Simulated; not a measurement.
# 33S NMR of the central transition in Sn₂S₃

Cell: a structure deposited in the COD whose atoms were relaxed with PBE, the cell held.

Space group Pnma (No. 62); a = 8.8640, b = 3.7470, c = 14.0200 Å.

```csv
site,Wyckoff,site symmetry,x,y,z
Sn1,4c,.m.,0.1663,0.2500,0.9478
Sn5,4c,.m.,0.4902,0.7500,0.8303
S9,4c,.m.,0.2891,0.2500,0.7857
S13,4c,.m.,0.9806,0.7500,0.8919
S17,4c,.m.,0.3426,0.7500,0.0059
```

One atom of each set is listed.

The numbers come from a DFT calculation (LDA, plane waves and PAW, scalar-relativistic, 420 eV cutoff, Γ-centred 4×9×3 k-points, Fermi–Dirac smearing 0.02 eV).

33S has I = 3/2 and Q = -69.40 mb (Pyykkö 2018); at 21.1 T its Larmor frequency is ν₀ = 69.0 MHz. Only the quadrupole interaction is simulated: positions count from each site's isotropic chemical shift, and shift anisotropy, dipolar and J coupling are left out.

Q: Give C_Q, η, the quadrupolar product P_Q = |C_Q|(1 + η²/3)^½, the second-order isotropic shift and the breadth of the pattern (static powder) for each S site.

A: 

```csv
site,first shell,C_Q (MHz),η,P_Q (MHz),δ_QIS (ppm),breadth (kHz)
S9,3 Sn at 2.52–2.66 Å,-8.98,0.06,8.99,-424,161
S13,4 Sn at 2.60–3.12 Å,6.40,0.30,6.49,-221,97.9
S17,3 Sn at 2.57–2.79 Å; also 2 Sn at 3.31 Å,9.34,0.91,10.6,-584,302
```

δ_QIS = −(ν_Q²/30ν₀²)[I(I+1) − 3/4](1 + η²/3) × 10⁶ ppm with ν_Q = 3|C_Q|/[2I(2I−1)]; it falls as 1/B₀² in ppm, and the breadth as 1/B₀ in kHz.

Without spin–orbit coupling (the program notes it for Sn) the gradients can shift by some per cent, and by up to a factor of two, as the program warns. With a gap of 0.5 eV on this mesh, the gradients can still move by some per cent as the k-mesh gets denser.

The run took 46 s of wall time (3 min of CPU time) and 2 GiB at its peak, on 4 threads of Arm Neoverse V1 (aarch64; 8 cores open to the job, memory cap 8.0 GiB, no GPU), a shared host with a load of 0.7 a core.
